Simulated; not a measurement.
## Structures of Ti$_{3}$Au: which is lowest?

Plane-wave DFT with scalar-relativistic PAW potentials, cutoff 420 eV, Γ-centred meshes chosen by cell and gap, Gaussian smearing with energies taken to zero width. Every cell was relaxed (cell and atoms) in a run of its own, within the symmetry of its start. Functional: PBE.

Relaxed structures (starts from databases or built by putting these elements on another compound's sites):
A. P6_3/mmc, 8 atoms in the computed cell, a = 4.542 Å, c = 8.113 Å; sites (symmetry × multiplicity) Ti -6m2 × 2 + 3m. × 4, Au -6m2 × 2; start: built
B. Fm-3m, 4 atoms in the computed cell, a = 6.437 Å; sites (symmetry × multiplicity) Ti -43m × 8 + m-3m × 4, Au m-3m × 4; start: built

**Question.** Rank them by energy. Could pressure change the order?

**Answer.**
| structure | group | E − E(lowest) (meV/atom) | V (Å³/atom) | gap on mesh (eV) |
| --- | --- | --- | --- | --- |
| B | Fm-3m | 0.0 | 16.67 | 0.00 |
| A | P6_3/mmc | 117 | 18.12 | 0.00 |

B is lowest, 117 meV/atom under A. The lowest is also the densest of these, so pressure wouldn't bring one of the others in at first order. Other structures may lie lower than all of these, and vibrations aren't counted.

Spin-orbit coupling is left out, which matters for the bands of heavy elements.

Time and hardware: of two timed runs behind this (PBE cell relaxation; inputs of 4 to 8 atoms), the shorter needed 37 s of wall time and the longer 5.9 min, on one thread of Arm Neoverse V1. Launch command: `dft run input.yaml --threads 1 --pin off --max-ram 2560MiB --backend cpu --events-out ev --progress --plain --runs-dir out`. The hosts were shared with other jobs. The program was a development build.
